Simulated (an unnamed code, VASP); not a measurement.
# One calculation of AlP, two programs

```xyz
4
Lattice="3.8310 0.0000 0.0000 0.0000 5.4179 0.0000 0.0000 0.0000 3.8558" Properties=species:S:1:pos:R:3 pbc="T T T"
Al    0.0000    0.0000    0.0000
Al    1.9155    2.7089    1.9279
P     0.0000    1.3545    1.9279
P     1.9155    4.0634    0.0000
```

The cell was built by a generator and isn't the measured one.

Alike in both runs: task single point; functional LDA; k mesh 6 × 4 × 6; occupations gaussian, width 0.1 eV; no spin polarisation.

|  | VASP | unnamed code |
| --- | --- | --- |
| version | VASP 6.6.1 | unnamed code |
| potentials or method | VASP PAW LDA potentials, release 64 (Al, P) | scalar-relativistic, plane waves, PAW |
| plane-wave cutoff (eV) | 520 | 420 |
| valence electrons in the cell | 16 | 16 |

```csv
,VASP,unnamed code,unnamed code less VASP
gap on the k mesh at the Fermi level (eV),1.39,1.39,+0.006
least direct gap on the mesh (eV),1.39,1.39,+0.006
pressure (GPa),0.3,0.2,-0.05
largest component of the traceless stress (GPa),0.62,0.62,-0.004
rms of the force components (eV/Å),0.033,0.032,-0.0003
```

Atom by atom the forces differ by 0.000 eV/Å (rms over components).

A k mesh can miss the band edges. A hybrid or GW would open this gap; LDA tends to underestimate it.

Time and hardware:

|  | VASP | unnamed code |
| --- | --- | --- |
| wall time | not given | 1.5 s |
| run on | 1 core | 4 threads |
| processor | Intel Xeon 6975P-C (Granite Rapids) | Intel Xeon at 2.7 GHz |
| launch command | `mpirun -np 1 vasp_std > vasp.out` | `dft run input.yaml --threads 4 --pin off --max-ram 8192MiB --backend cpu --events-out ev --progress --plain --runs-dir out` |

Each time is that of a single run on a shared host, so it is rough. A time includes anything else that the run computed. The unnamed code was a development build.
